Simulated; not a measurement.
## In started on a Na site in rocksalt NaF, 64 atoms, charge +1

All numbers come from an electronic-structure code (PAW, plane waves, no spin–orbit coupling) at the single k point (¼, ¼, ¼) without its symmetry partners. The atoms were relaxed with PBEsol in a fixed cell; other functionals are single points on those atoms unless said otherwise. The valence top and gap of the host come from its small cell on a dense mesh, with the band extrema sought between the mesh points, lined up by the mean potential, PBEsol gap 6.20 eV, HSE06 gap 8.50 eV. The charge correction uses an assumed dielectric constant of 5.1.

Relaxed structure:

```yaml
crystal:
  lattice:
    - [9.26000, 0.00000, 0.00000]
    - [0.00000, 9.26000, 0.00000]
    - [0.00000, 0.00000, 9.26000]
  atoms:
    - { symbol: F, position: [0.25069, 0.00019, 0.99943] }
    - { symbol: F, position: [0.25123, 0.00017, 0.49943] }
    - { symbol: F, position: [0.25124, 0.50019, 0.99943] }
    - { symbol: F, position: [0.25267, 0.50018, 0.49944] }
    - { symbol: F, position: [0.74905, 0.00018, 0.99944] }
    - { symbol: F, position: [0.74850, 0.00019, 0.49944] }
    - { symbol: F, position: [0.74850, 0.50019, 0.99943] }
    - { symbol: F, position: [0.74701, 0.50018, 0.49944] }
    - { symbol: F, position: [0.99987, 0.25101, 0.99943] }
    - { symbol: F, position: [0.99985, 0.25156, 0.49944] }
    - { symbol: F, position: [0.99987, 0.74936, 0.99943] }
    - { symbol: F, position: [0.99986, 0.74882, 0.49943] }
    - { symbol: F, position: [0.49987, 0.25155, 0.99942] }
    - { symbol: F, position: [0.49986, 0.25302, 0.49946] }
    - { symbol: F, position: [0.49987, 0.74882, 0.99943] }
    - { symbol: F, position: [0.49987, 0.74737, 0.49943] }
    - { symbol: F, position: [0.99987, 0.00018, 0.25026] }
    - { symbol: F, position: [0.99987, 0.00019, 0.74861] }
    - { symbol: F, position: [0.99986, 0.50018, 0.25079] }
    - { symbol: F, position: [0.99987, 0.50019, 0.74807] }
    - { symbol: F, position: [0.49986, 0.00019, 0.25079] }
    - { symbol: F, position: [0.49987, 0.00018, 0.74807] }
    - { symbol: F, position: [0.49986, 0.50019, 0.25222] }
    - { symbol: F, position: [0.49986, 0.50019, 0.74657] }
    - { symbol: F, position: [0.25149, 0.25180, 0.25106] }
    - { symbol: F, position: [0.25150, 0.25181, 0.74782] }
    - { symbol: F, position: [0.25149, 0.74857, 0.25106] }
    - { symbol: F, position: [0.25149, 0.74856, 0.74781] }
    - { symbol: F, position: [0.74825, 0.25182, 0.25107] }
    - { symbol: F, position: [0.74825, 0.25180, 0.74784] }
    - { symbol: F, position: [0.74825, 0.74857, 0.25108] }
    - { symbol: F, position: [0.74825, 0.74856, 0.74782] }
    - { symbol: Na, position: [0.99988, 0.00018, 0.99944] }
    - { symbol: Na, position: [0.99985, 0.00017, 0.49944] }
    - { symbol: Na, position: [0.99987, 0.50019, 0.99945] }
    - { symbol: Na, position: [0.99985, 0.50019, 0.49943] }
    - { symbol: Na, position: [0.49986, 0.00018, 0.99943] }
    - { symbol: Na, position: [0.49986, 0.00018, 0.49943] }
    - { symbol: Na, position: [0.49987, 0.50020, 0.99944] }
    - { symbol: Na, position: [0.24873, 0.24904, 0.99943] }
    - { symbol: Na, position: [0.24365, 0.24398, 0.49945] }
    - { symbol: Na, position: [0.24873, 0.75131, 0.99943] }
    - { symbol: Na, position: [0.24367, 0.75638, 0.49944] }
    - { symbol: Na, position: [0.75101, 0.24905, 0.99943] }
    - { symbol: Na, position: [0.75608, 0.24397, 0.49945] }
    - { symbol: Na, position: [0.75100, 0.75133, 0.99943] }
    - { symbol: Na, position: [0.75606, 0.75639, 0.49944] }
    - { symbol: Na, position: [0.24873, 0.00018, 0.24830] }
    - { symbol: Na, position: [0.24873, 0.00018, 0.75057] }
    - { symbol: Na, position: [0.24366, 0.50018, 0.24324] }
    - { symbol: Na, position: [0.24366, 0.50018, 0.75563] }
    - { symbol: Na, position: [0.75101, 0.00018, 0.24830] }
    - { symbol: Na, position: [0.75101, 0.00019, 0.75058] }
    - { symbol: Na, position: [0.75607, 0.50018, 0.24324] }
    - { symbol: Na, position: [0.75608, 0.50018, 0.75567] }
    - { symbol: Na, position: [0.99986, 0.24905, 0.24830] }
    - { symbol: Na, position: [0.99986, 0.24905, 0.75060] }
    - { symbol: Na, position: [0.99986, 0.75134, 0.24830] }
    - { symbol: Na, position: [0.99987, 0.75132, 0.75057] }
    - { symbol: Na, position: [0.49987, 0.24398, 0.24322] }
    - { symbol: Na, position: [0.49987, 0.24397, 0.75566] }
    - { symbol: Na, position: [0.49987, 0.75637, 0.24323] }
    - { symbol: Na, position: [0.49988, 0.75639, 0.75565] }
    - { symbol: In, position: [0.49983, 0.50020, 0.49941] }
```

Chemical potentials μ are those of reference phases of the elements at zero temperature by the same functional (the usual solids, diamond for C, grey Sn, and the molecules H2, N2, O2, F2, Cl2, Br2 and S8).

| functional | E(defect) − E(host) − Σ nμ + q·E_VBM (eV) | monopole (eV) | alignment (eV) | formation energy at E_F = VBM (eV) | moment (μB) | wall time, shared host |
| --- | --- | --- | --- | --- | --- | --- |
| PBEsol | -0.80 | 0.43 | 0.13 | -0.24 | 1.0 | 4.2 s on NVIDIA GB200 (relaxation) |

Question: Estimate the formation energy and moment that HSE06 gives on these atoms.

Answer: -1.38 eV at E_F = VBM (-1.96 eV before the monopole term 0.43 eV and the alignment 0.15 eV), moment 1.0 μB.

Question: How does the monopole term follow by hand for this cubic cell?

Answer: q²·α·e²/(4πε₀)/(2εL) with the Madelung constant α = 2.837 and e²/4πε₀ = 14.40 eV·Å: 1 × 2.837 × 14.40 / (2 × 5.1 × 9.260) = 0.43 eV.

HSE06 one-electron levels near the gap (the ten most localised at most), from the host's valence top, not corrected for the charge's images:

| level (eV) | spin | filling | atoms sharing it | element of the atom with most weight |
| --- | --- | --- | --- | --- |
| -0.06 | down | 1.00 | 18.6 | F |
| -0.06 | up | 1.00 | 18.7 | F |
| 0.03 | up | 1.00 | 16.4 | F |
| 0.03 | up | 1.00 | 16.4 | F |
| 0.04 | down | 1.00 | 17.0 | F |
| 0.04 | down | 1.00 | 17.0 | F |
| 0.05 | up | 1.00 | 12.0 | F |
| 0.05 | down | 1.00 | 12.1 | F |
| 5.02 | up | 1.00 | 4.6 | In |
| 6.60 | down | 0.00 | 5.0 | In |

All elements are taken at their own reference at once; growth conditions shift these energies, within the limits that competing phases set.

One k point and a cell of this size can leave errors of several tenths of an eV in such numbers.
